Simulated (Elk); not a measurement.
# A metal with nuclear charge 19.69 (K–Ca)

In a virtual crystal each site holds one averaged atom with a fractional nuclear charge, a model of a random alloy or of doping without local disorder.

Elk 11.2.3 (with local patches), all-electron APW+lo, PBE, scalar-relativistic bands, R·Kmax = 7.5, lmax = 8, energies extrapolated to zero smearing, Fermi–Dirac smearing of 0.082 eV, spheres of 2.60 bohr, meshes bcc 11×11×11, fcc 11×11×11, hcp 10×10×6; all structures at 54.56 Å³/atom, hcp at c/a = 1.62. For eight real non-magnetic metals such differences agreed with a second LAPW code within 2 meV/atom on the same meshes, but the meshes themselves leave up to 10 meV/atom. N(EF) comes from the interpolated density of states. The volume was set, not relaxed.

Question: Which structure is lowest at this volume?

Answer: hcp, 5 meV/atom below bcc, too close to call on these meshes:

| structure | E − E(bcc, no spin) (meV/atom) | N(EF), interpolated DOS (states/eV/atom) |
| --- | --- | --- |
| bcc | 0.0 | 0.87 |
| fcc | 0.4 | 1.00 |
| hcp | -5.0 | 0.92 |

Run times: 3 timed runs behind this needed 14 to 48 s of wall time each, on one thread of Arm Neoverse N1. Launch command: `OMP_NUM_THREADS=1 elk`. The hosts were shared with other jobs.
